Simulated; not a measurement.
**Structure optimisation: lead, omega (AlB2-type)**

All numbers below come from DFT, r2SCAN, plane waves (500 eV) with PAW, scalar-relativistic. (PAW data from PBE, frozen cores regenerated.)

k-point mesh 7×7×9, Fermi-Dirac smearing 0.1 eV, no spin polarisation. Cell and atoms relax.

Starting structure:

```
Pb
1.0
     5.55485    0.00000    0.00000
    -2.77743    4.81064    0.00000
     0.00000    0.00000    3.40512
Pb
3
Direct
  0.00000 0.00000 0.00000
  0.33333 0.66667 0.50000
  0.66667 0.33333 0.50000
```

Question: The pressure at the start is 1.4 GPa. By how much does the volume change?

Answer: From 30.33 to 31.29 Å³ per atom, 3.2 %. The final cell has a = 5.642 Å, c = 3.405 Å (c/a = 0.603).

Question: How much energy does the relaxation gain?

Answer: 4.8 meV per atom.

Path of the relaxation (the plane waves are chosen anew near the end, which can shift the energy a little):

```tsv
step	E − E(final) (meV/atom)	V (Å³/atom)	P (GPa)	max force (eV/Å)
0	4.81	30.331	1.44	0.000
1	0.40	31.476	-0.26	0.000
2	0.12	31.311	-0.04	0.000
3	0.04	31.293	-0.01	0.000
4	0.00	31.293	0.00	0.000
```

Run time: the r2SCAN relaxation behind this (3 atoms in its input) took 91 s of wall time on one thread of Intel Xeon Platinum 8259CL (Skylake/Cascade Lake). Command: `dft run input.yaml --threads 1 --pin off --max-ram 3584MiB --backend cpu --events-out ev --progress --plain --runs-dir out`. The host was shared with other jobs. The program was a development build.
